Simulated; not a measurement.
# ThP (zincblende): a single-point run

Wanted: a converged single-point run for ThP (zincblende), and a check of what comes out. The structure is shown as the input types it.

Program: an electronic-structure code. Level of theory: DFT PBE, scalar-relativistic, plane waves, PAW. These are calculated values, not measurements.

1 further run of the same task is left out (set aside as unsound or not needed).

**1. The structure to begin with**

The structure is cubic, space group F-43m (No. 216). The conventional cell has a = 12.165 Å, b = 12.165 Å, c = 12.165 Å, α = 90.00°, β = 90.00°, γ = 90.00°.

Structure file:

```
CELL_PARAMETERS angstrom
0.00000 6.08273 6.08273
6.08273 0.00000 6.08273
6.08273 6.08273 0.00000
ATOMIC_POSITIONS crystal
Th 0.00000 0.00000 0.00000
P 0.25000 0.25000 0.25000
```

**2. The run**

The input, input.yaml:

```yaml
crystal:
  lattice:
    - [0.0, 6.08273384, 6.08273384]
    - [6.08273384, 0.0, 6.08273384]
    - [6.08273384, 6.08273384, 0.0]
  atoms:
    - { symbol: Th, position: [0.0, 0.0, 0.0] }
    - { symbol: P, position: [0.25, 0.25, 0.25] }
basis:
  ecutwfc: 420
  ecutrho_ratio: 4
kpoints:
  mp_grid: { grid: [10, 10, 10] }
hamiltonian:
  xc: pbe
scf:
  occupations: { method: gaussian, width: 0.05 }
  max_iter: 60
output:
  forces: true
  stress: true
```

Started as:

```sh
$ dft run input.yaml --threads 2 --pin off --max-ram 3072MiB --backend cpu --events-out ev --progress --plain --runs-dir out
```

What happens when this is run?

This run ends as converged. That alone doesn't make the input a sound one.

A unit slip: numbers in bohr are taken as ångström. The shortest distance in the input is 5.27 Å, between atoms 1 (Th) and 2 (P).

Fix: divide the lengths by 1.8897.

Timing: of two timed runs behind this (inputs of 2 atoms), the shorter took 2.5 s of wall time and the longer 25 s, on 2 threads of Arm Neoverse V1. For example: PBE single point, 2.5 s. The hosts were shared with other jobs. The program was a development build.
